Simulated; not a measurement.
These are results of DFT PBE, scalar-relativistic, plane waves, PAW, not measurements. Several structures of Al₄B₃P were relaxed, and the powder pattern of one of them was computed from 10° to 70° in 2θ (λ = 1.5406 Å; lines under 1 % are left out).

Cu Kα1 powder pattern (kinematic, no thermal factors).
2θ (°) (relative intensity): 18.78 (2), 28.33 (8), 28.60 (15), 29.17 (13), 29.54 (39), 30.57 (10), 31.11 (5), 31.52 (55), 32.68 (2), 34.38 (32), 36.07 (100), 36.12 (70), 38.09 (15), 38.40 (69), 40.27 (83), 42.48 (24), 42.88 (21), 45.66 (3), 47.62 (37), 48.15 (10), 50.20 (22), 51.24 (18), 51.28 (84), 52.97 (51), 53.13 (5), 53.26 (5), 54.01 (7), 56.05 (13), 56.81 (1), 57.01 (3), 58.62 (14), 58.93 (2), 58.96 (7), 59.20 (6), 59.82 (11), 61.16 (1), 61.20 (3), 61.30 (3), 61.62 (3), 62.09 (12), 62.36 (1), 62.71 (2), 63.70 (6), 64.86 (8), 65.40 (5), 65.80 (22), 67.09 (6), 67.30 (26), 68.48 (4), 68.57 (12), 68.77 (4), 69.09 (3), 69.64 (4), 69.65 (1)

Question: Which structure gives it?
1. Space group Cm (No. 8), monoclinic, a = 6.272 Å, b = 3.454 Å, c = 9.495 Å, β = 96.0°. Al on its first site is surrounded by 2 B at 2.37 Å, 3 P at 2.53–2.57 Å, 1 B at 2.67 Å and 4 Al at 2.75–2.98 Å; B on its first site has 2 B at 1.73–1.77 Å and 6 Al at 2.32–2.39 Å; P is surrounded by 6 Al at 2.41–2.57 Å; 5 more sites not described.
2. Space group P3m1 (No. 156), trigonal, a = 3.103 Å, c = 11.657 Å. Al on its first site has 3 B at 2.21 Å and 6 B at 2.55–2.58 Å; B on its first site is surrounded by 6 Al at 2.19–2.21 Å; P has 6 Al at 2.49–2.58 Å; 5 more sites not described.
3. Space group P-3m1 (No. 164), trigonal, a = 3.509 Å, c = 9.609 Å. Al on its first site is surrounded by 3 B at 2.51 Å, 3 P at 2.57 Å and 3 Al at 2.86 Å; B on a site of symmetry -3m is surrounded by 2 B at 1.74 Å and 6 Al at 2.36 Å; around P lie 6 Al at 2.57 Å; 2 more sites not described.

Answer: 1. Its strongest line, at 2θ = 36.07°, has d = λ/(2 sin θ) = 2.488 Å and is the (1 1 2) reflection of the conventional Cm cell with a = 6.272 Å, b = 3.454 Å, c = 9.495 Å, β = 96.0°. The others have their strongest lines at 40.8° (2); 34.9° (3).

The cells needn't be stable.
